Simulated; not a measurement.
An input:

```yaml
crystal:
  lattice:
    - [2.2672584545, 1.309002279, 4.1166687939]
    - [-2.2672584545, 1.309002279, 4.1166687939]
    - [0.0, -2.6180045581, 4.1166687939]
  atoms:
    - { symbol: Bi, position: [0.2317091196, 0.2317091196, 0.2317091196] }
    - { symbol: Bi, position: [0.7682908804, 0.7682908804, 0.7682908804] }
hamiltonian:
  xc: r2scanh
  pseudopotentials:
    kind: paw
    paw:
      Bi: "pseudopotentials/Bi.paw"
basis:
  ecutwfc: 500
  fft_grid_basis: typed
kpoints:
  mp_grid: { grid: [5, 5, 5], shift: [0, 0, 0] }
magnetization:
  spin_polarized: false
scf:
  occupations: { method: fermi_dirac, width: 0.1 }
```

Terminal output

```
Engine: dft, aarch64-unknown-linux-gnu
Pseudopotentials: kind: paw
Pseudopotential: Bi, paw, valence charge 15, recommended cutoff 500 eV (meta_gga) 
Functional definition: r2SCANh
  parameter a = 0.1
  parameter k0 = 0.174
  parameter k1 = 0.065
  parameter a1 = 4.9479
  exchange = (1 - a)*r2scan_x(k0 = k0, k1 = k1, a1 = a1) + a*exact_x
  correlation = r2scan_c
Crystal: 2 atoms, lattice volume = 73.306 Å³
Basis set: ecut = 500 eV, 1857 PW (Γ), exchange–correlation on 144×144×144 points (64 copies of the dense FFT grid, shifted against one another)
Bands: 19, of which v1, the nominal top of the filled ones, is band 15 counted from 1 (14 counted from 0)
Symmetry: 12 space group operations
Space group: R-3m (ITA 166), of the structure as read, at distance tolerance 4.2e-5 Å
k-points: 19 of 125
Non-local potential: Bi, projectors of the file, l = 0: 2, l = 1: 2, l = 2: 2, l = 3: 2
PAW form: soft (Blöchl's): semilocal exchange-correlation on the pseudo side does not see the compensation charge
PAW frozen core: Bi, regenerated for the run's functional, and the local potential with it (the file was generated under x = pbe(κ = 0.804, μ = 0.2195149727645171), c = pbe(β = 0.06672455060314922))
PAW one-centre angular grid: Bi, 590 points (default); XC on 160 Gauss nodes
Initial density: superposition of atomic densities (neutral atoms: chi_scale 0, normalization atom), corrected by the library's trained network
Initial wavefunctions: pseudopotential atomic-orbital guess
Functional: x = r2scan, c = r2scan; τ floored in thin density (d = 2e-4 eV/Å³), warm-up for x = 0.9 r2scan + 0.1 exact, c = r2scan; τ floored in thin density (d = 2e-4 eV/Å³)
SCF iter   1: F=—  HF=-24822.143117 eV  |F-HF|=—  |Δ(HF+E_count)|=         —  Δρ=2.87e-3  dr2=3.21e-3  dr2_τ=1.72e-3  ethr=1.77e-3  ⟨swp⟩=13.0  Hψ=1693  notcnv=0
SCF iter   2: F=—  HF=-24822.149912 eV  |F-HF|=—  |Δ(HF+E_count)|=   6.79e-3  Δρ=1.69e-3  dr2=1.18e-3  dr2_τ=6.68e-5  ethr=1.07e-5  ⟨swp⟩=4.1  Hψ=967  notcnv=0
iter 3 solved again at ethr=3.88e-7 eV; its pass at ethr=3.94e-6 eV (dr2=1.17e-4 eV) is discarded
SCF iter   3: F=—  HF=-24822.150985 eV  |F-HF|=—  |Δ(HF+E_count)|=   1.07e-3  Δρ=3.38e-4  dr2=1.13e-4  dr2_τ=2.28e-6  ethr=3.88e-7  ⟨swp⟩=3.0  Hψ=1539  notcnv=0
SCF iter   4: F=—  HF=-24822.151059 eV  |F-HF|=—  |Δ(HF+E_count)|=   7.33e-5  Δρ=1.14e-4  dr2=2.01e-5  dr2_τ=2.47e-7  ethr=3.77e-7  ⟨swp⟩=3.0  Hψ=751  notcnv=0
SCF iter   5: F=—  HF=-24822.151063 eV  |F-HF|=—  |Δ(HF+E_count)|=   4.43e-6  Δρ=4.55e-5  dr2=1.05e-6  dr2_τ=7.71e-8  ethr=6.72e-8  ⟨swp⟩=3.6  Hψ=779  notcnv=0
SCF iter   6: F=—  HF=-24822.151063 eV  |F-HF|=—  |Δ(HF+E_count)|=   2.96e-7  Δρ=1.18e-5  dr2=1.53e-7  dr2_τ=7.39e-9  ethr=3.49e-9  ⟨swp⟩=3.2  Hψ=919  notcnv=0
SCF iter   7: F=—  HF=-24822.151063 eV  |F-HF|=—  |Δ(HF+E_count)|=   2.05e-8  Δρ=4.21e-6  dr2=2.81e-8  dr2_τ=2.00e-10  ethr=5.10e-10  ⟨swp⟩=3.1  Hψ=742  notcnv=0
SCF iter   8: F=—  HF=-24822.151063 eV  |F-HF|=—  |Δ(HF+E_count)|=   6.82e-9  Δρ=1.81e-6  dr2=4.87e-9  dr2_τ=4.23e-11  ethr=9.36e-11  ⟨swp⟩=3.0  Hψ=744  notcnv=0
SCF iter   9: F=—  HF=-24822.151063 eV  |F-HF|=—  |Δ(HF+E_count)|=  6.18e-10  Δρ=1.13e-6  dr2=1.02e-9  dr2_τ=3.13e-11  ethr=1.62e-11  ⟨swp⟩=3.1  Hψ=936  notcnv=0
SCF iter  10: F=-24822.151063 eV  HF=-24822.151063 eV  |F-HF|=1.09e-11  |Δ(HF+E_count)|=  2.11e-10  Δρ=1.57e-7  dr2=1.61e-11  dr2_τ=1.30e-12  ethr=3.39e-12  ⟨swp⟩=3.1  Hψ=841  notcnv=0
SCF 1 converged in 10 iterations: F = -24822.151063 eV  dr2 = 1.61e-11
Initial density: handed on by an earlier stage of this run
Initial wavefunctions: those handed on with the density
Functional: x = 0.9 r2scan + 0.1 exact, c = r2scan; τ floored in thin density (d = 2e-4 eV/Å³)
Frozen-core exchange: fock
iter 1 solved again at ethr=1.23e-6 eV; its pass at ethr=1.00e-1 eV (dr2=3.70e-4 eV) is discarded
SCF iter   1: F=—  HF=-24820.127343 eV  |F-HF|=—  |Δ(HF+E_count)|=         —  Δρ=1.01e-3  dr2=4.64e-4  dr2_τ=2.61e-5  ethr=1.23e-6  ⟨swp⟩=5.9  Hψ=2205  notcnv=0
SCF iter   2: F=—  HF=-24820.127977 eV  |F-HF|=—  |Δ(HF+E_count)|=   6.34e-4  Δρ=6.65e-4  dr2=1.90e-4  dr2_τ=5.79e-6  ethr=1.23e-6  ⟨swp⟩=3.0  Hψ=748  notcnv=0
SCF iter   3: F=—  HF=-24820.128066 eV  |F-HF|=—  |Δ(HF+E_count)|=   8.91e-5  Δρ=1.37e-4  dr2=1.65e-5  dr2_τ=4.22e-7  ethr=6.17e-7  ⟨swp⟩=3.1  Hψ=749  notcnv=0
SCF iter   4: F=—  HF=-24820.128074 eV  |F-HF|=—  |Δ(HF+E_count)|=   7.99e-6  Δρ=5.41e-5  dr2=3.06e-6  dr2_τ=4.05e-8  ethr=5.26e-8  ⟨swp⟩=3.4  Hψ=777  notcnv=0
SCF iter   5: F=-24820.128075 eV  HF=-24820.128075 eV  |F-HF|=5.20e-8  |Δ(HF+E_count)|=   1.34e-6  Δρ=2.16e-5  dr2=3.84e-7  dr2_τ=1.29e-8  ethr=1.02e-8  ⟨swp⟩=3.5  Hψ=986  notcnv=0  defer=2
SCF 2 stopped early in 5 iterations: F = -24820.128075 eV  dr2 = 3.84e-7
hybrid outer 1: dexx = +6.651e-4 eV, tail = 1.24e-6 eV
Frozen-core exchange: fock
SCF iter   1: F=—  HF=-24820.128069 eV  |F-HF|=—  |Δ(HF+E_count)|=         —  Δρ=4.82e-6  dr2=1.87e-8  dr2_τ=9.28e-10  ethr=2.07e-8  ⟨swp⟩=6.5  Hψ=950  notcnv=0
SCF iter   2: F=-24820.128069 eV  HF=-24820.128069 eV  |F-HF|=6.33e-9  |Δ(HF+E_count)|=   4.33e-8  Δρ=3.95e-6  dr2=7.72e-9  dr2_τ=3.49e-10  ethr=5.78e-11  ⟨swp⟩=4.4  Hψ=1098  notcnv=0  defer=2
SCF 3 converged in 2 iterations: F = -24820.128069 eV  dr2 = 7.72e-9
hybrid outer 2: dexx = +1.259e-8 eV, tail = 1.72e-8 eV, Δε = 8.29e-4 eV (about 1.56e-4 eV left of the loop's levels)
hybrid SCF converged: 2 outer / 7 inner (+10 warm-up), last move |dexx| = 1.26e-8 eV, tail = 1.72e-8 eV
Stability not checked: this state was not tested for a lower state beside it, because the functional holds exact exchange (a hybrid, or Hartree-Fock), whose exchange loop this test does not read (fock_operator; see scf.lower_state_search)
Free energy (F): -24820.128070 eV
Frozen-core exchange: fock
Harris-Foulkes:  -24820.128069 eV  (|F-HF|=6.33e-9)
Internal energy: -24820.114704 eV  (E = F + TS)
E sigma→0 (E₀):  -24820.121387 eV
Entropy (-TS):   -0.013366 eV (-6.683 meV/atom)
Fermi energy:    9.183615 eV
--- Per-component energies (eV) ---
  E_band       = -277.681819
  E_kinetic    = 601.508097
  E_local      = -3189.192505  (includes V_loc(G=0)·N_el)
  E_nonlocal   = 1122.035482
  E_hartree    = 1046.726633
  E_xc         = -255.311683
  E_vxc        = -282.175894  (∫ρ·V_xc dr)
  E_exx        = -32.805154  (= α·E_x^exact, valence–valence)
  E_paw        = -21368.580552  (= ΣΔE_a)
  E_vpaw       = -576.824574  (= ΣTr[D̂ρ^β])
  E_aug_tail   = -0.000564  (compensation charges beyond the density's cutoff)
  E_vtau       = 19.125683  (kinetic-family band-sum trace: ∫τ·v_τ [+ j·A + Jᵃ·Aᵃ] dr)
  E_ewald      = -2746.128430
  E_core_change = 1.633974  (= ΣΔE_core)
  E_smearing   = -0.013366  (= −TS)
  E_closure    = -0.000000  (closes the sum)
  Σ components = -24820.128070   (vs F -24820.128070, Δ=0.00e0)
--- Band table (eV; the first three rows and the last of 19) ---
  k-point 0: bands = ["-15.5946", "-15.5946", "-15.4374", "-15.4374", "-15.4178", "-15.2445", "-15.2321", "-15.2321", "-15.1132", "-15.1132", "-5.1066", "0.8977", "7.0547", "7.6071", "7.6071", "11.6233", "12.2362", "12.2362"]
  k-point 1: bands = ["-15.5710", "-15.5584", "-15.4282", "-15.4147", "-15.3983", "-15.2651", "-15.2512", "-15.2405", "-15.1522", "-15.1375", "-4.7079", "0.0617", "7.1601", "7.5093", "7.6017", "10.7773", "11.3961", "11.5722"]
  k-point 2: bands = ["-15.5243", "-15.4660", "-15.4154", "-15.3605", "-15.3546", "-15.3200", "-15.2999", "-15.2612", "-15.2303", "-15.1849", "-3.5956", "-1.6730", "7.0459", "7.3938", "8.2802", "9.3177", "10.1394", "10.6767"]
  k-point 18: bands = ["-15.5271", "-15.5164", "-15.4138", "-15.3977", "-15.3807", "-15.2764", "-15.2626", "-15.2522", "-15.2048", "-15.1863", "-3.7276", "-1.5076", "5.3367", "7.2912", "7.8079", "10.8896", "11.3049", "13.5073"]
  guard bands above this table: 1 of the run's 19 bands, where the rule asks 2: the bands that hold charge and the lowest empty level above them stay in the table. The solve was not asked for them (output.publish_guard_bands: true or output.eigenvalues: true publishes all)
```

Cost: the run behind this (2 atoms in its input) took 28 s of wall time on 4 threads (processor not recorded). The program was a development build.
